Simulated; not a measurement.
Te₂W at a changed volume: Field gradients at the nuclei

The cell is a structure deposited in the COD, relaxed with PBE at fixed cell and then changed (volume scaled by 1.06, ions relaxed).

Space group Pmn2_1 (No. 31); a = 3.5646, b = 6.4052, c = 14.3460 Å.

```
site  Wyckoff  site symmetry       x       y       z
 Te1       2a            m..  0.5000  0.6979  0.9076
 Te3       2a            m..  0.0000  0.6494  0.6520
 Te5       2a            m..  0.5000  0.1538  0.6071
 Te7       2a            m..  0.0000  0.1926  0.8627
  W9       2a            m..  0.0000  0.4491  0.0151
 W11       2a            m..  0.5000  0.0950  0.9996
```

One atom of each set is listed.

Computed with an electronic-structure code: DFT, PBE, plane waves and PAW, scalar-relativistic, 420 eV cutoff, Γ-centred 12×7×3 k-points, Fermi–Dirac smearing 0.05 eV.

V_zz is the principal component of the electric field gradient with the largest magnitude, η = (V_xx − V_yy)/V_zz and C_Q = eQV_zz/h.

Question: What field gradients does the calculation give at each kind of site?

Answer: 

```json
{"site": "Te1", "atoms": "2", "first shell": "3 W at 2.85–2.87 Å", "V_zz (10²¹ V/m²)": "-21.4", "η": "0.86", "C_Q (MHz)": "–"}
{"site": "Te3", "atoms": "2", "first shell": "3 W at 2.73 Å", "V_zz (10²¹ V/m²)": "-11.68", "η": "0.92", "C_Q (MHz)": "–"}
{"site": "Te5", "atoms": "2", "first shell": "3 W at 2.84–2.87 Å", "V_zz (10²¹ V/m²)": "-21.6", "η": "0.85", "C_Q (MHz)": "–"}
{"site": "Te7", "atoms": "2", "first shell": "3 W at 2.72–2.74 Å", "V_zz (10²¹ V/m²)": "11.42", "η": "0.99", "C_Q (MHz)": "–"}
{"site": "W9", "atoms": "2", "first shell": "6 Te at 2.73–2.87 Å, 2 W at 2.89 Å", "V_zz (10²¹ V/m²)": "-17.16", "η": "0.82", "C_Q (MHz)": "–"}
{"site": "W11", "atoms": "2", "first shell": "6 Te at 2.72–2.87 Å, 2 W at 2.89 Å", "V_zz (10²¹ V/m²)": "-17.39", "η": "0.82", "C_Q (MHz)": "–"}
```

Te, W have no stable isotope with a ground-state quadrupole moment in the table, so no C_Q is given.

The run finds no gap above 0.1 eV (a metal, or nearly one), so the gradients can move by 10 % or more with the k-mesh. Without spin–orbit coupling the gradients at and beside Te and W can be off by some per cent, at some sites by more. Where η is near 1 the sign of V_zz means little.

Timing: the run behind this (12 atoms in its input) took 2.9 min on 4 threads of Intel Xeon Platinum 8375C (Ice Lake), with a peak memory of 2.3 GiB. Command: `dft run input.yaml --threads 4 --pin off --max-ram 8192MiB --backend cpu --events-out ev --progress --plain --runs-dir out`. The host was shared with other jobs. The program was a development build.
